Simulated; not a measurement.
Crystal: AlRu.

```xyz
2
Lattice="2.8507 0.0000 0.0000 0.0000 2.8507 0.0000 0.0000 0.0000 3.8660" Properties=species:S:1:pos:R:3 pbc="T T T"
Al    1.4254    1.4254    1.9330
Ru    0.0000    0.0000    0.0000
```

The cell was built by a generator and needn't be a form met in nature.

```yaml
Program: an electronic-structure code
Task: relaxation of cell and atoms
Functional: HSEsol
Potentials_or_basis: built-in PAW
Cutoff: "420 eV (not typed: the program's choice for these potentials)"
k_mesh: 5 × 5 × 4
Occupations: fermi-dirac, width 0.05 eV
Spin: no spin polarisation
```

At the start: volume 15.71 Å³/atom.

Problem. Where does the relaxation end?

Solution. It ends after 9 steps and the volume is 12.89 Å³/atom (-17.9 %); space group Pm-3m (No. 221, to 0.05 Å).

The path:
```csv
step,energy change (eV),largest force (eV/Å),volume (Å³)
1,0.0000,0.0000,31.42
2,-0.4279,0.0000,28.19
3,-0.6468,0.0000,26.70
4,-0.9908,0.0000,26.00
5,-1.2507,0.0000,25.65
6,-1.3344,0.0000,25.56
7,-1.3348,0.0000,26.01
8,-1.3364,0.0000,25.79
9,-1.3356,0.0000,25.79
```

Final structure:
```
Al Ru
1.0
     2.95276    0.00000    0.00000
     0.00000    2.95276    0.00000
     0.00000    0.00000    2.95763
Al Ru
1 1
Direct
  0.50000 0.50000 0.50000
  0.00000 0.00000 0.00000
```

Caveat: the k mesh is coarse (spacing up to 0.44 Å⁻¹), so the values aren't converged, least of all with exact exchange; the volume moved by over 15 %; the plane-wave basis is chosen anew once the cell has moved, so the energies of steps on either side of that aren't comparable; the PAW data sets come from PBE, with cores solved anew for the run's functional, which leaves a small shift of forces and pressure.

Cost: the HSEsol cell relaxation behind this (2 atoms in its input) took 36 s (wall time) on one NVIDIA H100 GPU, with 2 threads of AMD EPYC 7R13 (Zen 3). The host was shared, and the program was a development build.
